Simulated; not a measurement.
# Vibrational response of BBr3

All numbers below come from DFT PBE, scalar-relativistic, plane waves, PAW. Settings: 420 eV plane-wave cutoff, Γ-centred 6×6×4 mesh, fixed occupations. No spin polarisation. Phonons by linear response, acoustic sum rule imposed.

Equilibrium structure at this level:
```xyz
8
Lattice="6.9995 0.0000 0.0000 -3.4998 6.0617 0.0000 0.0000 0.0000 8.1061" Properties=species:S:1:pos:R:3 pbc="T T T"
B     3.4998    2.0206    2.0265
B     0.0000    4.0412    6.0795
Br    1.5985    1.8524    2.0265
Br    1.9013    4.2094    6.0795
Br   -1.0963    5.6036    6.0795
Br    4.3047    3.7513    2.0265
Br    4.5961    0.4581    2.0265
Br   -0.8050    2.3105    6.0795
```

The structure comes from a generated guess, relaxed at this level; another structure or a mixture of phases may lie lower. Modes under 40 cm⁻¹ are poorly fixed. No dispersion correction is applied, so modes and constants that involve weak contacts between layers, chains or molecules come out too soft.

(1) Is this structure stable against zone-centre distortions?

(2) List the optical modes at Γ without the LO field (i marks imaginary ones).

Answers

(1) Yes, at Γ: no optical mode is imaginary. Strains and other wave vectors aren't tested by this run.

(2)
```
frequency (THz)  degeneracy  IR intensity of the level ((D/Å)²/amu)
           0.25           2                                    0.00
           0.39           2                                    0.00
           0.45           1                                    0.00
           0.51           1                                    0.00
           0.53           2                                    0.00
           0.54           1                                    0.00
           4.36           2                                    0.00
           4.37           2                                    0.04
           8.11           1                                    0.00
           8.11           1                                    0.00
          11.10           1                                    0.00
          11.16           1                                    0.00
          23.36           2                                   43.94
          23.37           2                                    0.00
```

Timing: the PBE phonon run behind this needed 4.5 min (wall time) on 3 threads of Arm Neoverse V1, with a peak memory of 3.3 GiB. Launch command: `dft run input.yaml --threads 3 --pin off --max-ram 7680MiB --backend cpu --events-out ev --progress --plain --runs-dir out`. The host was shared, so the time is rough. The program was a development build.
